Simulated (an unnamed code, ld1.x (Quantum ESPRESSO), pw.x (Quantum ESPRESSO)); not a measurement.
**From atom to crystal: TM potential for silver (Ag)**

```
Element                 : silver (Ag)
Generator               : ld1.x (Quantum ESPRESSO) 7.5
Type                    : norm-conserving Troullier–Martins (Kleinman–Bylander form)
Functional              : PBE
Relativity              : scalar-relativistic
Frozen core             : [Kr]
Valence charge          : 11
Reference configuration : 4d8 5s0 5p0 (charge +3)
Partial waves           : 5p (bound, empty): rc 2.20 bohr; 4d (bound): rc 1.45 bohr; 5s (bound, empty): rc 1.60 bohr
Local potential         : the s channel
Core correction         : none
```

Atomic tests: cutoffs needed: 70 Ry and 110 Ry (the cutoffs (Ry, on a coarse ladder) from which the occupation-weighted sum of valence levels, in a spherical-Bessel basis at the reference potential, stays within 10 and 1 mRy of its value at 400 Ry); ghost test: no extra level below or beside the all-electron valence levels (p, d, s, f tested) (spherical-Bessel basis up to 400 Ry, 20 bohr box); largest excitation error: -436 meV (all-electron minus pseudo) for 4d10 5s0 5p0, out of 7 test configurations.

Crystal test: diamond Ag in pw.x 7.5, no spin, 8³ k-points, Fermi–Dirac smearing 0.01 Ry, cutoffs 135/540 Ry. The reference is all-electron LAPW (unnamed code) with the same functional, mesh and smearing; V0 and B0 come from Birch–Murnaghan fits to the pressures at five volumes. Errors are pseudo minus all-electron; Δ is the rms difference of the E(V) curves that follow from these fits, minima aligned, over ±6 % about the mean V0. Mesh and smearing are coarse, so the numbers serve the comparison and aren't converged zero-temperature values; the lattice is a test structure that the element need not adopt.

```csv
V (Å³/atom),P all-electron (GPa),P pseudo (GPa)
28.561,1.75,-1.38
29.312,0.79,-2.18
30.064,-0.02,-2.84
30.816,-0.71,-3.39
31.567,-1.30,-3.84
```

All-electron: a0 = 6.217 Å (V0 = 30.04 Å³/atom), B0 = 30.1 GPa.

Pseudopotential: mean pressure error (GPa): -2.83. The pressure does not cross zero within the volumes sampled, so no fit is given. This is a poor potential for the solid.

Question: At the middle volume, how do free energy and pressure move when the wave cutoff is lowered (ecutrho kept at four times it)?

Answer:

```
cutoff (Ry)  shift of F (meV/atom)  shift of P (GPa)
         61                 +538.2            -20.14
         81                  +22.6             -0.37
        108                  +11.2             -0.07
```

The run at the middle volume (29 k-points, 19 iterations) took about 3 min on one core of a shared host (Neoverse-V1, 32 threads, 247 GiB, load 12).
